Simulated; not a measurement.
AlAs in the wurtzite structure, relaxed with r2SCAN. It is hexagonal, P6_3mc (No. 186); a = 4.007 Å, c = 6.584 Å in the conventional setting, 22.89 Å³ an atom. Al is surrounded by 4 As at 2.46–2.47 Å; As is surrounded by 4 Al at 2.46–2.47 Å.

The axes x, y and z are those of this cell:
```xyz
4
Lattice="4.0070 0.0000 0.0000 -2.0035 3.4701 0.0000 0.0000 0.0000 6.5841" Properties=species:S:1:pos:R:3 pbc="T T T"
Al    0.0000    2.3134    0.0017
Al    2.0035    1.1567    3.2937
As    0.0000    2.3134    2.4674
As    2.0035    1.1567    5.7594
```

Unstrained: PBE gives an indirect gap of 1.713 eV, from Γ to k = (0, -1/2, 0.372); the least direct gap is 1.777 eV at Γ. The r2SCAN gap is indirect, 2.128 eV (Γ to k = (0, -1/2, 0.372)), below the direct gap of 2.287 eV at Γ. A second conduction valley, at M, lies only 4 meV higher, so their order isn't settled. The HSE06 gap is indirect, 2.397 eV (Γ to k = (0, -1/2, 0.372)), below the direct gap of 2.525 eV at Γ. A second conduction valley, at M, lies only 9 meV higher, so their order isn't settled. Meshes: PBE 12×12×4, r2SCAN 12×12×4, HSE06 6×6×4. Strains are changes of length per length, and xy shears are angles. After each strain the atoms were relaxed again with r2SCAN within the symmetry that the strain leaves, so tilts or polar shifts that break it weren't tested; points keep the names that they have in the unstrained zone. Values at 0 K without nuclear motion; spin polarisation is off, and the phase may be a hypothetical one.

**Question.** Apply uniaxial +5.0 % along x, other directions held. How far does the gap move, against the unstrained cell?

**Answer.** PBE: the gap goes from 1.713 to 1.286 eV (-0.427 eV); it turns from indirect (Γ → (0, -1/2, 0.372)) to direct (Γ); with PBE the top three valence levels at Γ, grouped 2+1 from the top over 127 meV, become 1+1+1 over 224 meV.

**Question.** Apply isotropic -5.0 % on every length. How far does the gap move, against the unstrained cell?

**Answer.** PBE: the gap goes from 1.713 to 1.627 eV (-0.086 eV); the edges go from Γ → (0, -1/2, 0.372) to Γ → M; with r2SCAN the top three valence levels at Γ, grouped 2+1 from the top over 129 meV, become 2+1 over 165 meV. r2SCAN: the gap goes from 2.128 to 2.036 eV (-0.092 eV); the edges go from Γ → (0, -1/2, 0.372) to Γ → M. HSE06: the gap goes from 2.397 to 2.290 eV (-0.107 eV); the edges go from Γ → (0, -1/2, 0.372) to Γ → M. The r2SCAN energy rises by 143.2 meV an atom.

**Question.** Estimate what isotropic -1.5 % on every length does to the gap.

**Answer.** PBE: the gap goes from 1.713 to 1.725 eV (+0.012 eV); the edges go from Γ → (0, -1/2, 0.372) to Γ → M; with r2SCAN the top three valence levels at Γ, grouped 2+1 from the top over 129 meV, become 2+1 over 139 meV. r2SCAN: the gap goes from 2.128 to 2.113 eV (-0.015 eV); the edges go from Γ → (0, -1/2, 0.372) to Γ → M. HSE06: the gap goes from 2.397 to 2.380 eV (-0.017 eV); the edges go from Γ → (0, -1/2, 0.372) to Γ → M. The r2SCAN energy rises by 11.5 meV an atom.

**Question.** Estimate what xy shear, engineering strain (angle) +1.5 % does to the gap.

**Answer.** PBE: the gap goes from 1.713 to 1.619 eV (-0.094 eV); the M points, equivalent before, split by 182 meV, and the conduction bottom lies at those like (1/2, 1/2, 0); the edges go from Γ → (0, -1/2, 0.372) to Γ → M; with r2SCAN the top three valence levels at Γ, grouped 2+1 from the top over 129 meV, become 1+1+1 over 177 meV. r2SCAN: the gap goes from 2.128 to 1.989 eV (-0.139 eV); the M points, equivalent before, split by 194 meV, and the conduction bottom lies at those like (1/2, 1/2, 0); the edges go from Γ → (0, -1/2, 0.372) to Γ → M. HSE06: the gap goes from 2.397 to 2.264 eV (-0.133 eV); the M points, equivalent before, split by 190 meV, and the conduction bottom lies at those like (1/2, 1/2, 0); the edges go from Γ → (0, -1/2, 0.372) to Γ → M. The r2SCAN energy rises by 0.7 meV an atom.

Spin-orbit coupling is left out.

Where an edge lies off the special points, it is a point of the mesh or the k point where a search put PBE's edge or least direct gap, reused for the other functionals, whose own edges may lie a little apart.

Coordinates of k points refer to the reciprocal vectors of the primitive cell of the runs.

The meshes of the hybrids are coarse, so their gaps aren't converged to the digits shown.

The splittings at Γ are without spin-orbit coupling, which regroups them where it is of like size or larger.

Wall time of the runs with 4 atoms in the input: PBE single point (5 runs), 3.1 to 12 s each; r2SCAN single point (4 runs), 7 to 35 s each; HSE06 single point (4 runs), 65 s to 2.1 min each. They ran on 4 threads of Arm Neoverse V1. Launch command: `dft run input.yaml --threads 4 --pin off --max-ram 4608MiB --backend cpu --events-out ev --progress --plain --runs-dir out`. Each time covers all that its run computed. The hosts were shared, and the program was a development build.
